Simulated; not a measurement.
Ni, bcc: geometry optimisation

Method: DFT, LDA (PW92), plane waves (420 eV) with PAW, scalar-relativistic. The PAW files were generated under PBE, with cores re-solved for the functional.

k-point mesh 11×11×11, Fermi-Dirac smearing 0.05 eV, starting moments 0.80, -0.80 μB. Cell and atoms relax.

Starting structure:

```cif
data_structure
_symmetry_space_group_name_H-M 'P 1'
_symmetry_Int_Tables_number 1
_cell_length_a 2.7969
_cell_length_b 2.7969
_cell_length_c 2.7969
_cell_angle_alpha 90.000
_cell_angle_beta 90.000
_cell_angle_gamma 90.000
_cell_volume 21.88
loop_
_atom_site_label
_atom_site_type_symbol
_atom_site_fract_x
_atom_site_fract_y
_atom_site_fract_z
_atom_site_occupancy
Ni1 Ni 0.00000 0.00000 0.00000 1
Ni2 Ni 0.50000 0.50000 0.50000 1
```

Problem. The pressure at the start is -17.7 GPa. By how much does the volume change?

Solution. From 10.94 to 10.04 Å³ per atom, -8.2 %. The final cell has a = 2.718 Å.

Problem. How much energy does the relaxation gain?

Solution. 54.1 meV per atom.

Path of the relaxation (the plane waves are chosen anew near the end, which can shift the energy a little):

```csv
step,E − E(final) (meV/atom),V (Å³/atom),P (GPa),max force (eV/Å)
0,54.10,10.940,-17.68,0.000
1,11.79,10.445,-9.14,0.000
2,-0.11,9.964,1.95,0.000
3,-0.51,10.045,-0.15,0.000
4,-0.52,10.039,0.00,0.000
5,0.00,10.039,0.00,0.000
```

Problem. Which magnetic state does it end in?

Solution. non-magnetic.

The run behind this (2 atoms in its input) needed 9.2 s (wall time) on 2 threads (processor not recorded). The program was a development build.
